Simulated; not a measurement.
Computed with DFT PBE, scalar-relativistic, plane waves, PAW. All cells share a 420 eV cutoff and Γ-centred k meshes spaced at most about 0.3 Å⁻¹ (about 0.25 or finer for metals, 2π included). No spin polarisation.

These are static total energies at zero pressure.

Two forms of Ge2F3 were relaxed alike.

1.

```
Ge F
1.0
     0.00000    3.74671    5.29096
     2.78564    0.00000    5.29096
     2.78564    3.74671    0.00000
Ge F
2 3
Direct
  0.78449 0.21551 0.78449
  0.21551 0.78449 0.21551
  0.12593 0.12593 0.87406
  0.87406 0.87406 0.12593
  0.50000 0.50000 0.50000
```

2.

```
Ge F
1.0
     1.59811    0.92267    9.45853
    -1.59811    0.92267    9.45853
     0.00000   -1.84534    9.45853
Ge F
2 3
Cartesian
  0.0000 0.0000 11.3058
  0.0000 0.0000 17.0698
  0.0000 0.0000 0.0000
  0.0000 0.0000 6.2870
  0.0000 0.0000 22.0885
```

**Question.** Which would you expect to be lower, and how large is the difference?

**Answer.** Cell 1 is lower, by 185 meV/atom. Cell 1 has space group Fmmm (No. 69), 22.1 Å³/atom and no gap on its mesh; cell 2 has the tetradymite type, space group R-3m (No. 166), 16.7 Å³/atom and no gap. Counting F atoms around Ge (those within 1.25 times the shortest such distance or 1.15 times the sum of covalent radii, 1.27 where that leaves under three; a plus sign parts nearer from farther groups; the shortest distance is added where it exceeds 1.18 times the sum of covalent radii), cell 1 has Ge 3 from 2.1 Å and cell 2 has Ge 3+3 from 2.3 Å. In cell 1, Ge has 3 F at 2.09–2.13 Å; F on a site of symmetry mm2 has 2 Ge at 2.09 Å; around F on a site of symmetry mmm lie 2 Ge at 2.13 Å. In cell 2, around Ge lie 3 F at 2.27 Å and 3 F at 2.61 Å; around F on a site of symmetry -3m lie 6 Ge at 2.61 Å (long against covalent radii, as for large ions); around F on a site of symmetry 3m lie 3 Ge at 2.27 Å. Both come from invented guesses. The lowest form computed isn't among them: it has space group P4mm (No. 99), 19.2 Å³/atom and lies 40 meV/atom below the best shown.

No dispersion correction is applied, so the spacing and binding between layers, chains or molecules are poorly described (Fmmm, R-3m), and this can change margins and order among such cells. In Fmmm, R-3m an odd number of electrons in the primitive cell allows no gap without spin; a larger cell or a magnetic state could open one. A magnetic state wasn't ruled out in cells without spin, among them Fmmm, R-3m. Cells relaxed within their symmetry can be saddle points. Some types were kept out of the candidates beforehand, so the set may lack a known form.
